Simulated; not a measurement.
Two states of CoO

```
Co O
1.0
     2.15692    2.15692    0.00000
    -2.15692    2.15692    0.00000
     0.00000    0.00000    4.31385
Co O
2 2
Direct
  0.00000 0.00000 0.00000
  0.50000 0.50000 0.50000
  0.00000 0.00000 0.50000
  0.50000 0.50000 0.00000
```

Level: PBE, with U_eff = 6.27 eV on Co d (all-electron-ortho-atomic projectors); 420 eV; 7×7×5 Γ-centred mesh; fermi-dirac occupations (width 0.1 eV); the program, fixed geometry.

State A: Co1 up, Co2 up (collinear spin). State B: Co1 up, Co2 down (collinear spin).

**Question.** Compare the two self-consistent states.

**Answer.** State A is lower by 3.8 meV an atom at zero smearing.

```json
{"state": "A", "free energy (meV/atom)": "0.0", "largest moment in a small sphere (μB)": "2.67", "net moment (μB/cell)": "6.00", "gap on mesh (eV)": "1.57", "pressure (GPa)": "4.9", "largest force (eV/Å)": "0.00"}
{"state": "B", "free energy (meV/atom)": "3.8", "largest moment in a small sphere (μB)": "2.66", "net moment (μB/cell)": "0.00", "gap on mesh (eV)": "1.79", "pressure (GPa)": "5.1", "largest force (eV/Å)": "0.00"}
```

Origin: a known structure type with other elements, at an estimated volume, so it need not be a known compound. Caveats: gaps of Fe, Co and Ni magnets come out low on these datasets; an odd or shifted mesh can miss the band edges, so this level's true gap may be smaller.

Timing: two timed runs behind this (inputs of 4 atoms) needed 69 s of wall time each, on one thread (processor not recorded). The program was a development build.
